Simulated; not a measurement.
**LaCu2 (AlB2 type): zero-pressure volume and bulk modulus with PBEsol**

An exercise on one series of results from a longer session: the logs are not shown, and one member is left open.

Method: DFT PBEsol, scalar-relativistic, plane waves, PAW.

2 further runs of the same task are left out: 1 that didn't finish, 1 set aside as unsound or not needed.

### Starting point

The structure is hexagonal, space group P6/mmm (No. 191). The conventional cell has a = 4.356 Å, b = 4.356 Å, c = 3.790 Å, α = 90.00°, β = 90.00°, γ = 120.00°. La (site symmetry 6/mmm) has 12 Cu at 3.15 Å as nearest neighbours. Around Cu (site symmetry -6m2) lie 3 Cu at 2.51 Å.

As a file:

```cif
data_structure
_symmetry_space_group_name_H-M 'P6/mmm'
_symmetry_Int_Tables_number 191
_cell_length_a 4.3555
_cell_length_b 4.3555
_cell_length_c 3.7903
_cell_angle_alpha 90.000
_cell_angle_beta 90.000
_cell_angle_gamma 120.000
_cell_volume 62.27
loop_
_atom_site_label
_atom_site_type_symbol
_atom_site_symmetry_multiplicity
_atom_site_Wyckoff_symbol
_atom_site_fract_x
_atom_site_fract_y
_atom_site_fract_z
_atom_site_occupancy
La1 La 1 a 0.00000 0.00000 0.00000 1
Cu1 Cu 2 d 0.33333 0.66667 0.50000 1
```

An earlier run on this cell at PBE gave 0.40 GPa at 20.757 Å³/atom (8×8×6 mesh), no gap.

Set-up of the first run:

Contents of input.yaml:

```yaml
crystal:
  lattice:
    - [4.3555451627, 0.0, 0.0]
    - [-2.1777725813, 3.7720127583, 0.0]
    - [0.0, 0.0, 3.7903431952]
  atoms:
    - { symbol: La, position: [0.0, 0.0, 0.0] }
    - { symbol: Cu, position: [0.3333333333, 0.6666666667, 0.5] }
    - { symbol: Cu, position: [0.6666666667, 0.3333333333, 0.5] }
basis:
  ecutwfc: 420
  ecutrho_ratio: 4
kpoints:
  mp_grid: { grid: [8, 8, 6] }
hamiltonian:
  xc: pbesol
scf:
  occupations: { method: gaussian, width: 0.05 }
output:
  forces: true
  stress: true
  eigenvalues: true
relax:
  f_tol: 0.02
  max_steps: 40
  cell: { stress_tol: 0.2, fix: [volume] }
```

On the command line:

```bash
$ dft run input.yaml --threads 4 --pin off --max-ram 6144MiB --backend cpu --events-out ev --progress --plain --runs-dir out
```

Steps of the session up to this table: At the given cell; Stepping to 20.274 Å³/atom; Stepping to 19.713 Å³/atom; Volume × 0.98 of the new zero; Volume × 1.02 of the new zero; Volume × 0.96 of the new zero; Volume × 1.04 of the new zero.

One table of the session follows, with a row left open; its other results are not shown here.

It belongs to the step «Energy and pressure against volume». 

```
volume (Å³/atom)  energy (meV/atom)  pressure (GPa)
          18.924               7.74            3.29
          19.318               1.86            1.57
          19.713               0.00            0.00
          20.107                  ?               ?
          20.501               7.07           -2.73
```

**Question.** Estimate the row for volume (Å³/atom) = 20.107.

Worked estimate for «energy (meV/atom)». A straight line through the neighbours (19.713, 0.00) and (20.501, 7.07) gives 0.00 + (7.07 − 0.00) × (20.107 − 19.713) / (20.501 − 19.713) = 3.53; a parabola fitted to 3 rows on both sides gives 1.74.

The run gave: energy (meV/atom): 1.85; pressure (GPa): -1.47. In «energy (meV/atom)» the line misses by +1.68 and the parabola by -0.11.

Wall time of the runs with 3 atoms in the input, where recorded: PBEsol fixed-volume relaxation (7 runs), 4.4 to 6.3 s each; PBE fixed-volume relaxation, 13 s. They ran on 4 threads of Arm Neoverse V1. Each time covers all that its run computed. The hosts were shared, so the times are rough. The program was a development build.
